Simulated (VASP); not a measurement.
# Hf2S (P4/mmm) in VASP: band structure with r2SCAN+U

Aim: the band structure of Hf2S with r2SCAN+U.

All numbers are computed with VASP 6.6.1; they aren't measurements. Logs are shortened: lines on timing, memory, paths and dates and some standing lists are left out, and cuts for length are marked.

### 1 The undisturbed crystal

It takes space group P4/mmm (No. 123, tetragonal). The conventional cell has a = 3.725 Å, b = 3.725 Å, c = 5.257 Å, α = 90.00°, β = 90.00°, γ = 90.00°. Hf (site symmetry 4/mmm) is surrounded by 2 Hf at 2.63 Å. Hf (site symmetry 4/mmm) has 2 Hf at 2.63 Å and 4 S at 2.63 Å as nearest neighbours. S (site symmetry 4/mmm) has 4 Hf at 2.63 Å as nearest neighbours.

The cell was built by a generator and needn't be a form met in nature.

### 2 Band structure, r2SCAN+U (volume scaled by 1.25)

Input file INCAR:

```
PREC = Accurate
ENCUT = 520
EDIFF = 1E-6
ISMEAR = -1
SIGMA = 0.02
LREAL = F
LASPH = T
NELM = 80
ALGO = Normal
ISIF = 2
LWAVE = F
LCHARG = F
LMAXMIX = 4
LDAU = T
LDAUTYPE = 1
LDAUL = 2 -1
LDAUU = 1 0
LDAUJ = 0.5 0
LDAUPRINT = 1
METAGGA = R2SCAN
LMIXTAU = T
```

Input file KPOINTS:

```
regular mesh
0
Gamma
  7 7 5
```

Input file POSCAR:

```
Hf2S
4.0125
    1.000009044885      0.000000000000      0.000000000000
    0.000000000000      1.000009044885      0.000000000000
    0.000000000000      0.000000000000      1.411336754916
Hf S
2 1
Direct
    0.5000000000      0.5000000000      0.0000000000
    0.5000000000      0.5000000000      0.5000000000
    0.0000000000      0.0000000000      0.5000000000
```

Input file KPOINTS_OPT:

```
path GXMGZRAZ,XR,MA
15
line-mode
reciprocal
 0.0000000000  0.0000000000  0.0000000000  G
 0.0000000000  0.5000000000  0.0000000000  X

 0.0000000000  0.5000000000  0.0000000000  X
 0.5000000000  0.5000000000  0.0000000000  M

 0.5000000000  0.5000000000  0.0000000000  M
 0.0000000000  0.0000000000  0.0000000000  G

 0.0000000000  0.0000000000  0.0000000000  G
 0.0000000000  0.0000000000  0.5000000000  Z

 0.0000000000  0.0000000000  0.5000000000  Z
 0.0000000000  0.5000000000  0.5000000000  R

 0.0000000000  0.5000000000  0.5000000000  R
 0.5000000000  0.5000000000  0.5000000000  A

 0.5000000000  0.5000000000  0.5000000000  A
 0.0000000000  0.0000000000  0.5000000000  Z

 0.0000000000  0.5000000000  0.0000000000  X
 0.0000000000  0.5000000000  0.5000000000  R

 0.5000000000  0.5000000000  0.0000000000  M
 0.5000000000  0.5000000000  0.5000000000  A
```

Potentials or basis: VASP PAW PBE potentials, release 64 (Hf_pv, S).

On the command line:

```
> cat potpaw_PBE.64/Hf_pv/POTCAR potpaw_PBE.64/S/POTCAR > POTCAR
> mpirun -np 1 vasp_std > vasp.out
```

OUTCAR:

```text
PREC = Accurate
   ENCUT = 520
   EDIFF = 1E-6
   ISMEAR = -1
   LREAL = F
   LASPH = T
   NELM = 80
   ISIF = 2
   METAGGA = R2SCAN

 ion  position               nearest neighbor table
   1  0.500  0.500  0.000-   2 2.83   2 2.83
   2  0.500  0.500  0.500-   1 2.83   1 2.83   3 2.84   3 2.84   3 2.84   3 2.84
   3  0.000  0.000  0.500-   2 2.84   2 2.84   2 2.84   2 2.84

  LATTYP: Found a simple tetragonal cell.
 ALAT       =     4.0125362926
 C/A-ratio  =     1.4113239897

  Lattice vectors:

 A1 = (   4.0125362926,   0.0000000000,   0.0000000000)
 A2 = (   0.0000000000,   4.0125362926,   0.0000000000)
 A3 = (   0.0000000000,   0.0000000000,   5.6629887291)

Analysis of symmetry for initial positions (statically):
=====================================================================
 Subroutine PRICEL returns:
 Original cell was already a primitive cell.

 Routine SETGRP: Setting up the symmetry group for a
 simple tetragonal supercell.

 Subroutine GETGRP returns: Found 16 space group operations
 (whereof 16 operations were pure point group operations)
 out of a pool of 16 trial point group operations.

The static configuration has the point symmetry D_4h.

Analysis of symmetry for dynamics (positions and initial velocities):
=====================================================================
 Subroutine PRICEL returns:
 Original cell was already a primitive cell.

 Routine SETGRP: Setting up the symmetry group for a
 simple tetragonal supercell.

 Subroutine GETGRP returns: Found 16 space group operations
 (whereof 16 operations were pure point group operations)
 out of a pool of 16 trial point group operations.

The dynamic configuration has the point symmetry D_4h.

 Subroutine INISYM returns: Found 16 space group operations
 (whereof 16 operations are pure point group operations),
 and found     1 'primitive' translations

----------------------------------------------------------------------------------------

                                     Primitive cell

  volume of cell :      91.1767

  direct lattice vectors                    reciprocal lattice vectors
     4.012536293  0.000000000  0.000000000     0.249218930  0.000000000  0.000000000
     0.000000000  4.012536293  0.000000000     0.000000000  0.249218930  0.000000000
     0.000000000  0.000000000  5.662988729     0.000000000  0.000000000  0.176585200

  length of vectors
     4.012536293  4.012536293  5.662988729     0.249218930  0.249218930  0.176585200

  position of ions in fractional coordinates (direct lattice)
     0.500000000  0.500000000  0.000000000
     0.500000000  0.500000000  0.500000000
     0.000000000  0.000000000  0.500000000

  ion indices of the primitive-cell ions
   primitive index   ion index
                 1           1
                 2           2
                 3           3

----------------------------------------------------------------------------------------

 KPOINTS: regular mesh

Automatic generation of k-mesh.
 Grid dimensions read from file:
 generate k-points for:    7    7    5

 Generating k-lattice:

  Cartesian coordinates                     Fractional coordinates (reciprocal lattice)
     0.035602704  0.000000000  0.000000000     0.142857143  0.000000000  0.000000000
[... 104 lines left out ...]
  ---------------------------------------------------
  ext. energy  EPLUGINS =         0.00000000
  ---------------------------------------------------
  free energy    TOTEN  =      -103.51232099 eV

  energy without entropy =     -103.50875058  energy(sigma->0) =     -103.51053578

atom =   1  type =  1  l = 2

 onsite density matrix

spin component  1

  0.0149  0.0000  0.0000 -0.0000 -0.0000
  0.0000  0.1200  0.0000 -0.0000 -0.0000
  0.0000  0.0000  0.2809  0.0000 -0.0000
 -0.0000 -0.0000  0.0000  0.1200 -0.0000
 -0.0000 -0.0000 -0.0000 -0.0000  0.1628

spin component  2

  0.0149  0.0000  0.0000 -0.0000 -0.0000
  0.0000  0.1200  0.0000 -0.0000 -0.0000
  0.0000  0.0000  0.2809  0.0000 -0.0000
 -0.0000 -0.0000  0.0000  0.1200 -0.0000
 -0.0000 -0.0000 -0.0000 -0.0000  0.1628

 occupancies and eigenvectors

  o =  0.0149  v =  1.0000  0.0000  0.0000  0.0000  0.0000  0.0000  0.0000  0.0000  0.0000  0.0000      0.0000  0.0000  0.0000  0.0000  0.0000  0.0000  0.0000  0.0000  0.0000  0.0000
  o =  0.0149  v =  0.0000  0.0000  0.0000  0.0000  0.0000  1.0000  0.0000  0.0000  0.0000  0.0000      0.0000  0.0000  0.0000  0.0000  0.0000  0.0000  0.0000  0.0000  0.0000  0.0000
  o =  0.1200  v =  0.0000 -0.9973 -0.0000 -0.0733  0.0000  0.0000  0.0000  0.0000  0.0000  0.0000      0.0000  0.0000  0.0000  0.0000  0.0000  0.0000  0.0000  0.0000  0.0000  0.0000
  o =  0.1200  v =  0.0000  0.0000  0.0000  0.0000  0.0000  0.0000 -0.9973 -0.0000 -0.0733  0.0000      0.0000  0.0000  0.0000  0.0000  0.0000  0.0000  0.0000  0.0000  0.0000  0.0000
  o =  0.1200  v =  0.0000  0.0733 -0.0000 -0.9973 -0.0000  0.0000  0.0000  0.0000  0.0000  0.0000      0.0000  0.0000  0.0000  0.0000  0.0000  0.0000  0.0000  0.0000  0.0000  0.0000
  o =  0.1200  v =  0.0000  0.0000  0.0000  0.0000  0.0000  0.0000  0.0733 -0.0000 -0.9973 -0.0000      0.0000  0.0000  0.0000  0.0000  0.0000  0.0000  0.0000  0.0000  0.0000  0.0000
  o =  0.1628  v =  0.0000  0.0000  0.0000 -0.0000  1.0000  0.0000  0.0000  0.0000  0.0000  0.0000      0.0000  0.0000  0.0000  0.0000  0.0000  0.0000  0.0000  0.0000  0.0000  0.0000
  o =  0.1628  v =  0.0000  0.0000  0.0000  0.0000  0.0000  0.0000  0.0000  0.0000 -0.0000  1.0000      0.0000  0.0000  0.0000  0.0000  0.0000  0.0000  0.0000  0.0000  0.0000  0.0000
  o =  0.2809  v =  0.0000  0.0000  0.0000  0.0000  0.0000  0.0000 -0.0000  1.0000 -0.0000  0.0000      0.0000  0.0000  0.0000  0.0000  0.0000  0.0000  0.0000  0.0000  0.0000  0.0000
  o =  0.2809  v =  0.0000 -0.0000  1.0000 -0.0000  0.0000  0.0000  0.0000  0.0000  0.0000  0.0000      0.0000  0.0000  0.0000  0.0000  0.0000  0.0000  0.0000  0.0000  0.0000  0.0000

atom =   2  type =  1  l = 2

 onsite density matrix

spin component  1

  0.1027 -0.0000  0.0000  0.0000 -0.0000
 -0.0000  0.1651  0.0000  0.0000  0.0000
  0.0000  0.0000  0.2673 -0.0000  0.0000
  0.0000  0.0000 -0.0000  0.1651 -0.0000
 -0.0000  0.0000  0.0000 -0.0000  0.0824

spin component  2

  0.1027 -0.0000  0.0000  0.0000 -0.0000
 -0.0000  0.1651  0.0000  0.0000  0.0000
  0.0000  0.0000  0.2673 -0.0000  0.0000
  0.0000  0.0000 -0.0000  0.1651 -0.0000
 -0.0000  0.0000  0.0000 -0.0000  0.0824

 occupancies and eigenvectors

  o =  0.0824  v =  0.0000  0.0000  0.0000 -0.0000 -1.0000  0.0000  0.0000  0.0000  0.0000  0.0000      0.0000  0.0000  0.0000  0.0000  0.0000  0.0000  0.0000  0.0000  0.0000  0.0000
  o =  0.0824  v =  0.0000  0.0000  0.0000  0.0000  0.0000  0.0000  0.0000  0.0000 -0.0000 -1.0000      0.0000  0.0000  0.0000  0.0000  0.0000  0.0000  0.0000  0.0000  0.0000  0.0000
  o =  0.1027  v =  0.0000  0.0000  0.0000  0.0000  0.0000  1.0000  0.0000  0.0000  0.0000  0.0000      0.0000  0.0000  0.0000  0.0000  0.0000  0.0000  0.0000  0.0000  0.0000  0.0000
  o =  0.1027  v =  1.0000  0.0000  0.0000  0.0000  0.0000  0.0000  0.0000  0.0000  0.0000  0.0000      0.0000  0.0000  0.0000  0.0000  0.0000  0.0000  0.0000  0.0000  0.0000  0.0000
  o =  0.1651  v =  0.0000 -0.8542 -0.0000 -0.5199 -0.0000  0.0000  0.0000  0.0000  0.0000  0.0000      0.0000  0.0000  0.0000  0.0000  0.0000  0.0000  0.0000  0.0000  0.0000  0.0000
  o =  0.1651  v =  0.0000  0.0000  0.0000  0.0000  0.0000  0.0000 -0.8542 -0.0000 -0.5199 -0.0000      0.0000  0.0000  0.0000  0.0000  0.0000  0.0000  0.0000  0.0000  0.0000  0.0000
  o =  0.1651  v =  0.0000  0.5199  0.0000 -0.8542  0.0000  0.0000  0.0000  0.0000  0.0000  0.0000      0.0000  0.0000  0.0000  0.0000  0.0000  0.0000  0.0000  0.0000  0.0000  0.0000
  o =  0.1651  v =  0.0000  0.0000  0.0000  0.0000  0.0000  0.0000  0.5199  0.0000 -0.8542  0.0000      0.0000  0.0000  0.0000  0.0000  0.0000  0.0000  0.0000  0.0000  0.0000  0.0000
  o =  0.2673  v =  0.0000 -0.0000  1.0000 -0.0000  0.0000  0.0000  0.0000  0.0000  0.0000  0.0000      0.0000  0.0000  0.0000  0.0000  0.0000  0.0000  0.0000  0.0000  0.0000  0.0000
  o =  0.2673  v =  0.0000  0.0000  0.0000  0.0000  0.0000  0.0000 -0.0000  1.0000 -0.0000  0.0000      0.0000  0.0000  0.0000  0.0000  0.0000  0.0000  0.0000  0.0000  0.0000  0.0000

 number of electron      25.9999999 magnetization

 Free energy of the ion-electron system (eV)
  ---------------------------------------------------
  ext. energy  EPLUGINS =         0.00000000
  ---------------------------------------------------
  free energy    TOTEN  =       -95.17024048 eV

  energy without entropy =      -95.16300121  energy(sigma->0) =      -95.16662084

 E-fermi :   3.1417     XC(G=0):  -9.7157

 val. band max:        3.1403588225   @ k =   0.0000   0.0000   0.2000
 cond. band min:       3.1480297429   @ k =   0.2857   0.0000   0.0000
 fundamental gap:      0.0076709204
 Fermi energy:         3.1417044082

 k-point     1 :       0.0000    0.0000    0.0000
  band No.  band energies     occupation
      1     -30.2676      2.00000
      2     -30.0392      2.00000
      3     -30.0392      2.00000
      4     -29.8666      2.00000
      5     -29.8666      2.00000
      6     -29.0812      2.00000
[... 457 lines left out ...]
      4     -29.9028      2.00000
      5     -29.8874      2.00000
      6     -29.4813      2.00000
[... 9 lines left out ...]
     16       4.3597      0.00000
     17       4.7803      0.00000

 [... further k-points ...]

------------------------ aborting loop because EDIFF is reached ----------------------------------------

  FORCE on cell =-STRESS in cart. coord.  units (eV):
  Direction    XX          YY          ZZ          XY          YZ          ZX
  --------------------------------------------------------------------------------------
  -------------------------------------------------------------------------------------
  Total      -10.4299720    -10.4299720      0.9537104      0.0000000      0.0000000     -0.0000000
  in kB     -183.2778914   -183.2778914     16.7588215      0.0000000      0.0000000     -0.0000000
  external PRESSURE =    -116.5989871 kB  Pullay stress =       0.0000000 kB

 VOLUME and BASIS-vectors are now :
 -----------------------------------------------------------------------------
  energy-cutoff  :      520.00
  volume of cell :       91.18
      direct lattice vectors                 reciprocal lattice vectors
     4.012536293  0.000000000  0.000000000     0.249218930  0.000000000  0.000000000
     0.000000000  4.012536293  0.000000000     0.000000000  0.249218930  0.000000000
     0.000000000  0.000000000  5.662988729     0.000000000  0.000000000  0.176585200

 POSITION                                       TOTAL-FORCE (eV/Angst)
 -----------------------------------------------------------------------------------
      2.00627      2.00627      0.00000         0.000000      0.000000      0.000000
      2.00627      2.00627      2.83149         0.000000      0.000000      0.000000
      0.00000      0.00000      2.83149         0.000000      0.000000      0.000000
 -----------------------------------------------------------------------------------
    total drift:                                0.000000      0.000000     -0.000000

  FREE ENERGIE OF THE ION-ELECTRON SYSTEM (eV)
  ---------------------------------------------------
  free  energy   TOTEN  =       -95.1702404804 eV

  energy  without entropy=      -95.1630012096  energy(sigma->0) =      -95.16662084
```

It took 6.3 min on 1 thread of Intel Xeon Platinum 8488C (Sapphire Rapids), shared host; peak memory 0.22 GiB.

What came out:

```
Free energy             : -95.1702 eV
Pressure                : -11.7 GPa
Band gap along the path : none (metal or under the smearing width)
```

Levels at the corners of the path, in eV from the Fermi level:
```
point  band 9  band 10  band 11  band 12  band 13  band 14  band 15  band 16  band 17
    Γ   -3.81    -3.39    -3.39    -1.47    -1.41    -0.29    -0.29     0.41     0.91
    X   -4.51    -4.11    -3.00    -0.67    -0.04     0.33     0.38     1.76     2.10
    X   -4.51    -4.11    -3.00    -0.67    -0.04     0.33     0.38     1.76     2.08
    M   -4.82    -3.25    -2.92    -1.61    -1.61     0.08     1.54     2.48     2.50
    M   -4.82    -3.25    -2.92    -1.61    -1.61     0.08     1.54     2.48     2.52
    Γ   -3.81    -3.39    -3.39    -1.47    -1.41    -0.29    -0.29     0.41     0.91
    Γ   -3.81    -3.39    -3.39    -1.47    -1.41    -0.29    -0.29     0.41     0.91
    Z   -3.42    -3.42    -1.08    -0.93    -0.89    -0.38     0.61     1.02     1.18
    Z   -3.42    -3.42    -1.08    -0.93    -0.89    -0.38     0.61     1.02     1.18
    R   -4.48    -4.14    -2.24     0.03     0.08     0.51     1.43     1.58     1.60
    R   -4.48    -4.14    -2.24     0.03     0.08     0.51     1.43     1.58     1.59
    A   -4.85    -3.30    -0.76    -0.76    -0.25    -0.05     0.91     1.03     1.04
    A   -4.85    -3.30    -0.76    -0.76    -0.25    -0.05     0.91     1.03     1.03
    Z   -3.42    -3.42    -1.08    -0.93    -0.89    -0.38     0.61     1.02     1.20
    X   -4.51    -4.11    -3.00    -0.67    -0.04     0.33     0.38     1.76     2.08
    R   -4.48    -4.14    -2.24     0.03     0.08     0.51     1.43     1.58     1.59
    M   -4.82    -3.25    -2.92    -1.61    -1.61     0.08     1.54     2.47     2.50
    A   -4.85    -3.30    -0.76    -0.76    -0.25    -0.05     0.91     1.03     1.04
```

Eigenvalues of the final occupation matrices:
```csv
site,spin,trace,eigenvalues
site 1 d,1,0.70,0.01 0.12 0.12 0.16 0.28
site 1 d,2,0.70,0.01 0.12 0.12 0.16 0.28
site 2 d,1,0.78,0.08 0.10 0.17 0.17 0.27
site 2 d,2,0.78,0.08 0.10 0.17 0.17 0.27
```

Caveat: the PAW data sets were made with another functional, which shifts forces and pressure a little; spin-orbit coupling is left out, which moves the levels of the heavy elements; U without spin polarisation on a metal has little footing.

### 3 The reference run

An earlier run on the cell as given: functional PBE; potentials or basis VASP PAW PBE potentials, release 64 (Hf_pv, S); cutoff 520 eV; k mesh 7 × 7 × 5; occupations fermi-dirac, width 0.05 eV; no spin polarisation.

* Pressure: -2.4 GPa
* Band gap on the k mesh: none (metal or under the smearing width)
